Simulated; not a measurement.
# Pressure against volume in Na

The cell was found from a structure generator's guess, not taken from experiment.

These are results of DFT PBE, scalar-relativistic, plane waves, PAW, not measurements. Cutoff 420 eV, Γ-centred 18×18×20 mesh (1-atom cell), Gaussian smearing of 0.10 eV, no spin polarisation.

```cif
data_structure
_symmetry_space_group_name_H-M 'I4/mmm'
_symmetry_Int_Tables_number 139
_cell_length_a 3.8965
_cell_length_b 3.8965
_cell_length_c 4.8716
_cell_angle_alpha 90.000
_cell_angle_beta 90.000
_cell_angle_gamma 90.000
_cell_volume 73.96
loop_
_atom_site_label
_atom_site_type_symbol
_atom_site_symmetry_multiplicity
_atom_site_Wyckoff_symbol
_atom_site_fract_x
_atom_site_fract_y
_atom_site_fract_z
_atom_site_occupancy
Na1 Na 2 b 0.00000 0.00000 0.50000 1
```

The cell was set to several volumes, with shape and atoms relaxed at each where symmetry leaves them free. Pressure is positive in compression, and energies count from the lowest row. No row has a gap on its mesh.

```csv
row,V (Å³/atom),P (GPa),ΔE (meV/atom)
1,32.544,1.26,15.8
2,33.654,0.88,8.5
3,34.763,?,?
4,35.873,0.26,0.9
5,36.982,0.01,0.0
6,38.092,-0.21,0.7
7,39.201,-0.40,2.9
8,40.680,-0.61,7.6
```

Task: Find B = −V·ΔP/ΔV from rows 4 and 6 and from rows 1 and 2, and from the two its slope B′ and its value B0 at zero pressure.

Result: Rows 4 and 6 give −(35.873 + 38.092)/2 × (-0.21 − (0.26))/(38.092 − 35.873) = 7.8 GPa at a mean pressure of 0.03 GPa. Rows 1 and 2 give −(32.544 + 33.654)/2 × (0.88 − (1.26))/(33.654 − 32.544) = 11.3 GPa at a mean pressure of 1.07 GPa. So B′ = (11.3 − 7.8)/(1.07 − (0.03)) = 3.37 and B0 = 7.8 − 3.37 × (0.03) = 7.7 GPa. A third-order Birch–Murnaghan fit to all the energies gives B0 = 7.8 GPa and B′ = 3.7.

Task: Estimate the pressure and energy of row 3.

Result: From row 5, V0 = 36.982 × (1 + (0.01)/7.7) = 37.030 Å³/atom. Murnaghan's form P = (B0/B′)·[(V0/V)^B′ − 1] gives (7.7/3.37) × [(37.030/34.763)^3.37 − 1] = 0.54 GPa; the computed pressure is 0.55 GPa, so the estimate is off by -0.01 GPa. The work of compression from row 4, with the mean of the two pressures, gives ΔE = 0.9 + (0.54 + 0.26)/2 × (35.873 − 34.763)/160.2 × 1000 = 3.7 meV/atom (1 eV/Å³ = 160.2 GPa); the computed value is 3.6 meV/atom.

The end has C2/m (No. 12) at a tolerance of 0.01 Å; the cell shown is made exact in the group found at 0.05 Å. All volumes keep the k mesh of the relaxed cell. This cell was reached by moving the atoms of another relaxed cell at random and relaxing again, last within the group found; it had no such test of its own.

Wall time of the runs, where recorded: PBE fixed-volume relaxation (7 runs), 1.9 to 2.5 min each; PBE cell relaxation, 5.6 min. They ran on one thread of Arm Neoverse V1. Launch command: `dft run input.yaml --threads 1 --pin off --max-ram 2560MiB --backend cpu --events-out ev --progress --plain --runs-dir out`. This isn't a like-for-like benchmark. The hosts were shared with other jobs. The program was a development build.
